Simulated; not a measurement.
Trial structure of ScAlN2, not yet relaxed:

Space group P3m1 (No. 156). a = 3.404 Å, b = 3.404 Å, c = 5.446 Å, α = 90.00°, β = 90.00°, γ = 120.00°
```csv
atom,site,symmetry,x,y,z
Sc,1a,3m.,0.0000,0.0000,0.5000
Al,1c,3m.,0.6667,0.3333,0.0000
N,1c,3m.,0.6667,0.3333,0.3800
N,1a,3m.,0.0000,0.0000,0.8800
```

All numbers below come from DFT PBE, scalar-relativistic, plane waves, PAW. Cutoff 420 eV; k points 6×6×4 on the computed 4-atom cell (Γ-centred); Gaussian smearing, width 0.10 eV; no spin polarisation.

The zero of energy is the elements' standard structures at the same level (N₂ as a molecule); no fitted shifts are applied.

Q: How far from equilibrium is it?

A: The pressure is -9.7 GPa (the mean over three directions, positive in compression), the largest force is 1.96 eV/Å, and the energy is −1.32 eV/atom against the elements. The shortest distance is 2.07 Å.

Q: How much does it gain on relaxing, and where does it end?

A: Relaxing gains about 0.09 eV/atom in 10 ionic steps and ends at −1.413 eV/atom on the finer mesh. The symmetry stays P3m1 (No. 156). The volume per atom shrinks by 8.1 %, from 13.7 to 12.5 Å³. The shortest distance goes from 2.07 Å (Al–N and Sc–N) to 1.89 Å (Al–N). Conventional cell: a = 3.340 Å, c = 5.197 Å. Sc is surrounded by 3 N at 2.03 Å, 1 N at 2.16 Å, 1 N at 3.03 Å and 6 Al at 3.18–3.29 Å; Al is surrounded by 4 N at 1.89–1.99 Å, 6 Sc at 3.18–3.29 Å and 1 N at 3.30 Å; N on its first site has 1 Al at 1.89 Å and 3 Sc at 2.03 Å; 1 more site not described.

The last run used a 12×12×6 mesh (in the run's order of axes) for its 4-atom cell and Gaussian smearing of 0.02 eV. The relaxation can't lower the symmetry of the start. Symmetry constrained the relaxation, so the result can be a saddle point. Another cell of ScAlN2 relaxed alike, in R-3m, lies 51 meV/atom lower, so this cell isn't the stable form at this level.

Wall times with 4 atoms in the input, where recorded: PBE single point, 1 s; PBE cell relaxation (3 runs), 7.5 to 17 s each. They ran on one thread of Intel Xeon 6975P-C (Granite Rapids). Launch command: `dft run input.yaml --threads 1 --pin off --max-ram 2560MiB --backend cpu --events-out ev --progress --plain --runs-dir out`. The times give a sense of scale, and aren't a controlled comparison. The hosts were shared, so the times are rough. The program was a development build.
